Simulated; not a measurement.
# P started on an O site next to an O vacancy in α-quartz SiO2, 71 atoms, charge +1

All numbers come from an electronic-structure code (PAW, plane waves, no spin–orbit coupling) at the single k point (¼, ¼, ¼) without its symmetry partners. The atoms were relaxed with PBEsol in a fixed cell; other functionals are single points on those atoms unless said otherwise. The valence top and gap of the host come from its small cell on a dense mesh, with the band extrema sought between the mesh points, lined up by the mean potential, PBEsol gap 5.72 eV, HSE06 gap 7.67 eV. The charge correction uses an assumed dielectric constant of 4.5.

Cell: a = 9.902 Å, b = 9.902 Å, c = 10.886 Å, α = 90.00°, β = 90.00°, γ = 120.00°.

Nearest atoms after relaxation, from the placed atom (for vacancies from the middle of the vacant sites): O at 1.87 Å, Si at 2.24 Å, Si at 2.28 Å, O at 2.86 Å, O at 2.88 Å, O at 2.90 Å, Si at 2.94 Å, O at 3.10 Å.

Chemical potentials μ are those of reference phases of the elements at zero temperature by the same functional (the usual solids, diamond for C, grey Sn, and the molecules H2, N2, O2, F2, Cl2, Br2 and S8).

```
functional  E(defect) − E(host) − Σ nμ + q·E_VBM (eV)  monopole (eV)  alignment (eV)  formation energy at E_F = VBM (eV)  moment (μB)                            wall time, shared host
    PBEsol                                       9.42           0.47            0.03                                9.92  0 (no spin)  3.9 min on 7 threads of Neoverse-V2 (relaxation)
     HSE06                                       8.74           0.47            0.05                                9.26  0 (no spin)                 4 min on 7 threads of Neoverse-V2
```

HSE06 one-electron levels near the gap (the ten most localised at most), from the host's valence top, not corrected for the charge's images:

| level (eV) | spin | filling | atoms sharing it | element of the atom with most weight |
| --- | --- | --- | --- | --- |
| -0.23 | both | 2.00 | 29.0 | spread |
| -0.16 | both | 2.00 | 32.0 | spread |
| -0.07 | both | 2.00 | 30.7 | spread |
| -0.02 | both | 2.00 | 25.6 | spread |
| 0.03 | both | 2.00 | 25.3 | spread |
| 0.06 | both | 2.00 | 25.2 | spread |
| 0.10 | both | 2.00 | 24.4 | spread |
| 1.36 | both | 2.00 | 8.4 | P |
| 1.91 | both | 2.00 | 3.2 | P |
| 5.77 | both | 0.00 | 4.2 | P |

All elements are taken at their own reference at once; growth conditions shift these energies, within the limits that competing phases set.

One k point and a cell of this size can leave errors of several tenths of an eV in such numbers.
